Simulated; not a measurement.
CrB:

```
Cr B
1.0
     0.00000    2.07968    2.07968
     2.07968    0.00000    2.07968
     2.07968    2.07968    0.00000
Cr B
1 1
Direct
  0.50000 0.50000 0.50000
  0.00000 0.00000 0.00000
```

The cell was built by a generator and needn't be a form met in nature.

A run of the program on this cell left the log below. Logs are shortened: lines on timing, memory, paths and dates and some standing lists are left out, and cuts for length are marked.

```text
Warning: output.stress: scf.convergence.dr2_threshold = 1e-7 eV (the SCF's general default) is looser than the 2e-10 eV advised for a printed stress (1e-10 eV for each atom of the cell: 2). What an SCF threshold leaves in a stress goes as its square root, and in the free energy as the threshold itself, and one threshold admits the most on a small cell: of the crystals measured, under no hybrid functional and no lock of the moments, on runs that ended without the residual-converged pass, on stresses that held no estimate of that error, the worst erred by over 100 MPa in a component at 1e-7 eV an atom and by under 5 at 1e-10. Set scf.convergence.dr2_threshold to 2e-10 eV or tighter. The threshold is an SCF's pass mark: one that does not reach it within its budget of iterations ends unconverged, or closes short of it on a stop that the run arms, and scf.convergence.dr2_threshold's page says what that costs each kind of run
Warning: RAYON_NUM_THREADS=2 ignored (pool sized by the plan → 2); use --threads N
Engine: dft, aarch64-unknown-linux-gnu
Pseudopotentials: kind: paw
Pseudopotential: Cr, paw, valence charge 14, recommended cutoff 420 eV (normal), Cr.paw
Pseudopotential: B, paw, valence charge 3, recommended cutoff 420 eV (normal), B.paw
Functional definition: PBE
  parameter kappa = 0.804
  parameter beta = 0.06672455060314922
  exchange = pbe_x(kappa = kappa, mu = beta*pi^2/3)
  correlation = pbe_c(beta = beta)
Crystal: 2 atoms, lattice volume = 17.990 Å³
Basis set: ecut = 420 eV, 339 PW (Γ), exchange–correlation on 40×40×40 points (8 copies of the dense FFT grid, shifted against one another)
Bands: 13, of which v1, the nominal top of the filled ones, is band 9 counted from 1 (8 counted from 0)
Symmetry: 48 space group operations
Space group: Fm-3m (ITA 225), of the structure as read, at distance tolerance 2.6e-5 Å
k-points: 35 of 729
Non-local potential: Cr, projectors of the file, l = 0: 3, l = 1: 2, l = 2: 3, l = 3: 1
Non-local potential: B, projectors of the file, l = 0: 2, l = 1: 2, l = 2: 1
PAW form: soft (Blöchl's): semilocal exchange-correlation on the pseudo side does not see the compensation charge
PAW one-centre angular grid: Cr, 590 points (default); XC on 64 Gauss nodes
PAW one-centre angular grid: B, 110 points (default); XC on 64 Gauss nodes
Initial density: superposition of atomic densities (chi_scale 0.1, normalization cell, long waves kept (reshape's long-wave potential 0.00 eV rms))
Initial wavefunctions: pseudopotential atomic-orbital guess
Functional: x = pbe(κ = 0.804, μ = 0.2195149727645171), c = pbe(β = 0.06672455060314922)
SCF iter   1: F=—  HF=-3538.702129 eV  |F-HF|=—  |Δ(HF+E_count)|=         —  Δρ=1.87e-1 (↑1.87e-1 ↓1.87e-1)  dr2=2.73e1  dr2_m=0.00e0  M=0.000 μB ∫|m|=0.000 μB  β_m=0.30  ethr=3.10e-3  ⟨swp⟩=3.6  Hψ=1984  notcnv=0
preconditioner: auto → none  [metal: Δε(μ)=0.015 eV  Ē_g=9.019 eV  σ=0.050 eV  W_gap=0.07  n_scr=8 (ndim 8)  ℏωp=26.3 eV  f_vac=0.000  D(μ)=1.78/eV (n_scr^D=14)  sad-step TF]
[... 13 lines left out ...]
Magnetization: 0.0000 μB (8.5000 up, 8.5000 down)
Absolute magnetization: 0.0000 μB (∫|ρ↑−ρ↓|)
Spin contamination: 0.0000 ħ² per cell (⟨S²⟩ above its minimum at these occupations)
Per-site moments (μB) at R_I (Å): [(0.0, 0.8578680000000002), (0.0, 0.8578680000000002)]
Free energy (F): -3533.800316 eV
Harris-Foulkes:  -3533.800316 eV  (|F-HF|=9.09e-10)
Internal energy: -3533.788411 eV  (E = F + TS)
E sigma→0 (E₀):  -3533.794364 eV
Entropy (-TS):   -0.011905 eV (-5.952 meV/atom)
Fermi energy:    16.625344 (↑ 16.625344, ↓ 16.625344) eV
--- Per-component energies (eV) ---
  E_band       = -158.986483
  E_kinetic    = 392.778484
  E_local      = -1388.329146  (includes V_loc(G=0)·N_el)
  E_nonlocal   = 90.734753
  E_hartree    = 602.787136
  E_xc         = -172.786805
  E_vxc        = -217.661676  (∫ρ·V_xc dr)
  E_paw        = -1273.567783  (= ΣΔE_a)
  E_vpaw       = -242.082098  (= ΣTr[D̂ρ^β])
  E_aug_tail   = 0.000406  (compensation charges beyond the density's cutoff)
  E_ewald      = -1785.405456
  E_smearing   = -0.011905  (= −TS)
  E_closure    = 0.000000  (closes the sum)
  Σ components = -3533.800316   (vs F -3533.800316, Δ=0.00e0)
--- Forces (eV/Å), atoms counted from 1 ---
  atom   1  Cr     0.00000000     0.00000000     0.00000000
  atom   2  B     -0.00000000     0.00000000    -0.00000000
  max |Σ_I F_I| component: 7.02e-29 eV/Å
--- Stress (GPa, compression-positive) ---
        0.037314       0.000000      -0.000000
        0.000000       0.037314      -0.000000
       -0.000000       0.000000       0.037314
  P = ⅓ Tr σ = 0.0373 GPa (0.373 kbar)
--- Band table (eV; the first three rows and the last of 70) ---
  k-point 0 ↑: bands = ["-55.3926", "-26.6447", "-26.6447", "-26.6447", "4.7676", "15.3010", "15.3010", "15.3010", "16.0675", "16.0675", "20.8165", "20.8165", "20.8165"]
  k-point 1 ↑: bands = ["-55.3886", "-26.6746", "-26.6482", "-26.6482", "5.0821", "14.9139", "15.2363", "15.2363", "15.7908", "15.7908", "20.5663", "21.5055", "21.5055"]
  k-point 2 ↑: bands = ["-55.3784", "-26.7499", "-26.6570", "-26.6570", "5.9856", "13.8828", "14.4351", "14.4351", "16.1061", "16.1061", "19.9856", "22.9179", "22.9179"]
  k-point 34 ↓: bands = ["-55.3474", "-26.8240", "-26.7929", "-26.7299", "9.6003", "12.2269", "12.6575", "13.7378", "17.3800", "17.9928", "18.5336", "20.1792", "21.3090"]
```

**Question.** Write the input and the command behind it.

**Answer.** Single point with PBE, collinear spin, program default start. The files as run (others can give the same):

input.yaml
```yaml
crystal:
  lattice:
    - [0.0, 2.07968, 2.07968]
    - [2.07968, 0.0, 2.07968]
    - [2.07968, 2.07968, 0.0]
  atoms:
    - { symbol: Cr, position: [0.5, 0.5, 0.5] }
    - { symbol: B, position: [0.0, 0.0, 0.0] }
hamiltonian:
  xc: pbe
  pseudopotentials: { kind: paw }
magnetization:
  spin_polarized: true
  initial_magnetization: 0.0
  spin_locking: { lock_magnetization: hard }
kpoints:
  mp_grid: { grid: [9, 9, 9] }
scf:
  occupations: { method: fermi_dirac, width: 0.05 }
  lower_state_search: "off"
output:
  forces: true
  stress: true
  eigenvalues: true
  write_density: true
  write_potential: true
  elf: true
  volumetric_format: npy
```

Potentials or basis: built-in PAW.
The run is started by
```bash
$ dft run input.yaml --threads 2 --pin off --max-ram 5632MiB --backend cpu --events-out ev --progress --plain --runs-dir out
```

Caveat: the total moment is fixed, so each spin has its own Fermi level; the thresholds are loose for stress.

The PBE single point behind this (2 atoms in its input) took 0.95 s (wall time) on 2 threads of Arm Neoverse V1, with a peak memory of 0.24 GiB. The host was shared, so the time is rough. The program was a development build.
